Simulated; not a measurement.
This trial cell of Si₂Sn was written down by chemical analogy (Imma, No. 74). Its size is a guess.

```yaml
crystal:
  lattice:
    - [-2.04500, 6.13500, 2.89000]
    - [2.04500, -6.13500, 2.89000]
    - [2.04500, 6.13500, -2.89000]
  atoms:
    - { symbol: Si, position: [0.79167, 0.37500, 0.41667] }
    - { symbol: Si, position: [0.20833, 0.62500, 0.58333] }
    - { symbol: Si, position: [0.45833, 0.37500, 0.08333] }
    - { symbol: Si, position: [0.54167, 0.62500, 0.91667] }
    - { symbol: Sn, position: [0.12500, 0.37500, 0.75000] }
    - { symbol: Sn, position: [0.87500, 0.62500, 0.25000] }
```

These are results of an electronic-structure code, DFT PBE, scalar-relativistic, plane waves, PAW, not measurements. Cutoff 420 eV, Gaussian smearing, Γ-centred meshes. Cell and atoms relax first on a coarse mesh, the cell is then made exact in the group found at 0.06 to 0.08 Å, and last on a converged mesh; the steps can't lower the symmetry of their start. No spin polarisation.

A guess keeps its type if space group and coordination stay and the shape of the cell changes little (axis ratios within about 15 %, angles within 6°); the volume may change.

Task: Does it keep its structure type, or change into something else?

Result: It keeps its type. The symmetry stays Imma (No. 74). The volume per atom grows by 2.7 %, from 24.2 to 24.8 Å³. The shortest distance goes from 2.50 Å (Si–Sn, Si–Si and Sn–Sn) to 2.37 Å (Si–Si). Counting neighbours within 15 % of an atom's shortest distance, the start has Si 4, Sn 4 and the end Si 4, Sn 4.

The last run used a 10×10×10 mesh for its 6-atom cell and Gaussian smearing of 0.10 eV. A later test with randomly moved atoms came back to the same energy, though modes that don't fit the test's cell weren't probed.

Timing: of two of the runs behind this (PBE cell relaxation; inputs of 6 atoms), the shorter took 27 s of wall time and the longer 2.6 min, on one thread of Intel Xeon Platinum 8488C (Sapphire Rapids). Launch command: `dft run input.yaml --threads 1 --pin off --max-ram 2560MiB --backend cpu --events-out ev --progress --plain --runs-dir out`. The hosts were shared with other jobs. The program was a development build.
